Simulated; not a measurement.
Theory: DFT PBE, scalar-relativistic, plane waves, PAW, and for the lanthanide a 4f-in-core norm-conserving potential. The screen uses 690 eV, coarse Γ-centred meshes (up to 0.6 Å⁻¹ on the start cell), Gaussian smearing of 0.2 eV, tolerances of 0.08 eV/Å and 0.8 GPa and 16 steps at most, with the symmetry of each start kept. No spin polarisation. Energies are free energies per atom, good to about 0.1 eV/atom between metallic cells, end volumes are rough, and groups of ends are read at 0.1 Å.

These relaxed cells of SmNb both derive from the bcc lattice, more or less distorted, and differ in how Sm and Nb are arranged on its sites.

Cell 1.

```xyz
4
Lattice="3.5060 0.0000 0.0000 0.0000 3.5060 0.0000 0.0000 0.0000 8.2771" Properties=species:S:1:pos:R:3 pbc="T T T"
Sm    1.7530    0.0000    6.8214
Sm    0.0000    1.7530    1.4557
Nb    1.7530    0.0000    3.4867
Nb    0.0000    1.7530    4.7903
```

Cell 2.

```xyz
2
Lattice="3.6306 0.0000 0.0000 0.0000 3.6306 0.0000 0.0000 0.0000 3.6306" Properties=species:S:1:pos:R:3 pbc="T T T"
Sm    1.8153    1.8153    1.8153
Nb    0.0000    0.0000    0.0000
```

Question: Which ordering is lower in energy, and by how much?

Answer: Cell 1 (P4/nmm) is lower; cell 2 (Pm-3m) lies about 0.41 eV/atom higher. Cell 1, 25.4 Å³/atom: around Sm lie 5 Nb at 3.20–3.33 Å, 4 Sm at 3.51 Å and 4 Sm at 3.82 Å; Nb has 4 Nb at 2.80 Å, 5 Sm at 3.20–3.33 Å and 4 Nb at 3.51 Å. Cell 2, 23.9 Å³/atom: around Sm lie 8 Nb at 3.14 Å and 6 Sm at 3.63 Å; around Nb lie 8 Sm at 3.14 Å and 6 Nb at 3.63 Å.

Cells relaxed within their symmetry can be saddle points. Other orderings may lie lower. Some candidate types were left out of the draw beforehand, so a known form may be missing.

The lanthanide is trivalent by construction, without f bands, f moments or other valences.

Of two of the runs behind this (PBE cell relaxation; inputs of 2 to 4 atoms), the shorter took 5.1 s of wall time and the longer 51 s, on one thread of Arm Neoverse V2. Launch command: `dft run input.yaml --threads 1 --pin off --max-ram 2816MiB --backend cpu --events-out ev --progress --plain --runs-dir out`. The hosts were shared with other jobs. The program was a development build.
